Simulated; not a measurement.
Computed with DFT PBE, scalar-relativistic, plane waves, PAW, and for the lanthanide a 4f-in-core norm-conserving potential. Settings: cutoff 690 eV, Γ-centred meshes spaced at most about 0.3 Å⁻¹, and about 0.25 Å⁻¹ or finer for metals (2π included), Gaussian smearing. No spin polarisation.

Temperature and zero-point effects are left out.

Problem. Order these relaxed structures of TbHgB4 by energy, lowest first, with the energy over the lowest of them.
1. Space group Immm (No. 71), orthorhombic, a = 3.218 Å, b = 5.309 Å, c = 8.418 Å. Tb is surrounded by 12 B at 2.71–2.81 Å and 4 Hg at 3.10 Å; B is surrounded by 2 B at 1.78 Å, 1 B at 1.94 Å, 1 Hg at 2.59 Å, 3 Tb at 2.71–2.81 Å and 2 Hg at 2.93 Å; around Hg lie 4 B at 2.59 Å, 8 B at 2.93 Å and 4 Tb at 3.10 Å.
2. Space group Immm (No. 71), orthorhombic, a = 3.173 Å, b = 5.802 Å, c = 8.261 Å. Tb has 12 B at 2.79 Å, 2 Hg at 2.90 Å and 2 Tb at 3.17 Å; B has 2 B at 1.77 Å, 1 B at 2.13 Å, 1 Hg at 2.35 Å and 3 Tb at 2.79 Å; Hg has 4 B at 2.35 Å and 2 Tb at 2.90 Å.

Solution. 1 (0 meV/atom), 2 (102 meV/atom). Counting B atoms around Hg and Tb (those within 1.25 times the shortest such distance or 1.15 times the sum of covalent radii; a plus sign parts nearer from farther groups; the shortest distance is added where it is long for a bond): cell 1 has Tb 12, Hg 4+8 from 2.6 Å; cell 2 has Tb 12, Hg 4. Cell 1 holds B–B nets (shortest 1.78 Å); cell 2 holds B–B chains (shortest 1.77 Å). Both come from invented guesses.

These runs have no spin–orbit coupling, which can matter for Hg. Cells relaxed within their symmetry can be saddle points. Some types were kept out of the candidates beforehand, so the set may lack a known form.

The lanthanide is trivalent by construction, without f bands, f moments or other valences.
